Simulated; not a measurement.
Input

```yaml
crystal:
  lattice:
    - [-2.0210390944, 2.0210390944, 2.0210390944]
    - [2.0210390944, -2.0210390944, 2.0210390944]
    - [2.0210390944, 2.0210390944, -2.0210390944]
  atoms:
    - { symbol: Sn, position: [0.0, 0.0, 0.0] }
hamiltonian:
  xc: blyp
  pseudopotentials:
    kind: paw
    paw:
      Sn: "pseudopotentials/Sn.paw"
basis:
  ecutwfc: 420
  fft_grid_basis: typed
kpoints:
  mp_grid: { grid: [13, 13, 13], shift: [0, 0, 0] }
magnetization:
  spin_polarized: false
scf:
  occupations: { method: fermi_dirac, width: 0.1 }
  lower_state_search: "off"
output:
  stress: true
  write_density: true
  write_potential: true
  elf: true
  volumetric_format: npy
```

Output

```
Engine: dft, x86_64-unknown-linux-gnu
Pseudopotentials: kind: paw
Pseudopotential: Sn, paw, valence charge 14, recommended cutoff 420 eV (normal) 
Functional definition: BLYP
  parameter beta = 0.0042
  parameter a = 0.04918
  parameter b = 0.132
  parameter c = 0.2533
  parameter d = 0.349
  exchange = b88_x(beta = beta)
  correlation = lyp_c(a = a, b = b, c = c, d = d)
Crystal: 1 atoms, lattice volume = 33.021 Å³
Basis set: ecut = 420 eV, 627 PW (Γ), exchange–correlation on 48×48×48 points (8 copies of the dense FFT grid, shifted against one another)
Bands: 11, of which v1, the nominal top of the filled ones, is band 7 counted from 1 (6 counted from 0)
Symmetry: 48 space group operations
Space group: Im-3m (ITA 229), of the structure as read, at distance tolerance 3.2e-5 Å
k-points: 84 of 2197
Non-local potential: Sn, projectors of the file, l = 0: 2, l = 1: 2, l = 2: 2, l = 3: 2
PAW form: soft (Blöchl's): semilocal exchange-correlation on the pseudo side does not see the compensation charge
PAW frozen core: Sn, regenerated for the run's functional, and the local potential with it (the file was generated under x = pbe(κ = 0.804, μ = 0.2195149727645171), c = pbe(β = 0.06672455060314922))
PAW one-centre angular grid: Sn, 590 points (default); XC on 64 Gauss nodes
Initial density: superposition of atomic densities (neutral atoms: chi_scale 0, normalization atom), corrected by the library's trained network
Initial wavefunctions: pseudopotential atomic-orbital guess
Functional: x = b88, c = lyp
SCF iter   1: F=—  HF=-6040.374147 eV  |F-HF|=—  |Δ(HF+E_count)|=         —  Δρ=6.34e-3  dr2=1.10e-2  ethr=1.77e-3  ⟨swp⟩=5.0  Hψ=5515  notcnv=0
SCF iter   2: F=—  HF=-6040.372551 eV  |F-HF|=—  |Δ(HF+E_count)|=   1.60e-3  Δρ=4.05e-3  dr2=4.94e-3  ethr=7.89e-5  ⟨swp⟩=1.6  Hψ=1646  notcnv=0
SCF iter   3: F=—  HF=-6040.372123 eV  |F-HF|=—  |Δ(HF+E_count)|=   4.27e-4  Δρ=1.02e-3  dr2=3.77e-4  ethr=3.53e-5  ⟨swp⟩=2.0  Hψ=1507  notcnv=0
SCF iter   4: F=—  HF=-6040.372037 eV  |F-HF|=—  |Δ(HF+E_count)|=   8.62e-5  Δρ=2.67e-4  dr2=3.73e-5  ethr=2.70e-6  ⟨swp⟩=2.2  Hψ=1476  notcnv=0
SCF iter   5: F=—  HF=-6040.372047 eV  |F-HF|=—  |Δ(HF+E_count)|=   9.56e-6  Δρ=8.77e-5  dr2=1.97e-6  ethr=2.67e-7  ⟨swp⟩=3.0  Hψ=1530  notcnv=0
SCF iter   6: F=-6040.372046 eV  HF=-6040.372046 eV  |F-HF|=8.55e-8  |Δ(HF+E_count)|=   8.20e-7  Δρ=1.53e-5  dr2=7.04e-8  ethr=7.14e-10  ⟨swp⟩=7.8  Hψ=6537  notcnv=0
SCF 1 converged in 6 iterations: F = -6040.372046 eV  dr2 = 7.04e-8
SCF converged after 6 iterations
Free energy (F): -6040.372046 eV
Harris-Foulkes:  -6040.372046 eV  (|F-HF|=8.55e-8)
Internal energy: -6040.350072 eV  (E = F + TS)
E sigma→0 (E₀):  -6040.361059 eV
Entropy (-TS):   -0.021974 eV (-21.974 meV/atom)
Fermi energy:    8.664981 eV
--- Per-component energies (eV) ---
  E_band       = -110.176489
  E_kinetic    = 185.118124
  E_local      = -958.322672  (includes V_loc(G=0)·N_el)
  E_nonlocal   = -33.530941
  E_hartree    = 569.080532
  E_xc         = -379.786665
  E_vxc        = -93.607686  (∫ρ·V_xc dr)
  E_paw        = -4152.257565  (= ΣΔE_a)
  E_vpaw       = -348.000256  (= ΣTr[D̂ρ^β])
  E_aug_tail   = -0.000000  (compensation charges beyond the density's cutoff)
  E_ewald      = -1270.524608
  E_core_change = -0.126277  (= ΣΔE_core)
  E_smearing   = -0.021974  (= −TS)
  E_closure    = -0.000000  (closes the sum)
  Σ components = -6040.372046   (vs F -6040.372046, Δ=0.00e0)
--- Stress (GPa, compression-positive) ---
       -2.164748       0.000000      -0.000000
        0.000000      -2.164748       0.000000
       -0.000000       0.000000      -2.164748
  P = ⅓ Tr σ = -2.1647 GPa (-21.647 kbar)
--- Band table (eV; the first three rows and the last of 84) ---
  k-point 0: bands = ["-12.8493", "-12.8493", "-12.8493", "-12.7732", "-12.7732", "-1.1950", "14.7248", "14.7248", "14.7248", "20.1291", "20.1291"]
  k-point 1: bands = ["-12.8506", "-12.8470", "-12.8425", "-12.7747", "-12.7735", "-1.0882", "13.9087", "14.3963", "14.6405", "19.0979", "19.2536"]
  k-point 2: bands = ["-12.8542", "-12.8410", "-12.8235", "-12.7785", "-12.7742", "-0.7689", "12.1546", "13.6720", "14.4031", "17.9669", "18.3502"]
  k-point 83: bands = ["-12.8506", "-12.8493", "-12.7413", "-12.7413", "-12.7408", "4.7213", "8.2971", "8.3944", "8.3944", "12.9745", "13.2837"]
```

Launched by

```sh
dft run input.yaml --threads 2 --pin off --max-ram 5120MiB --backend cpu --events-out ev --progress --plain --runs-dir out
```

On 2 threads of Intel(R) Xeon(R) 6975P-C (Granite Rapids) (shared host) this took about 0.97 s of wall time and 1.6 s of CPU time.
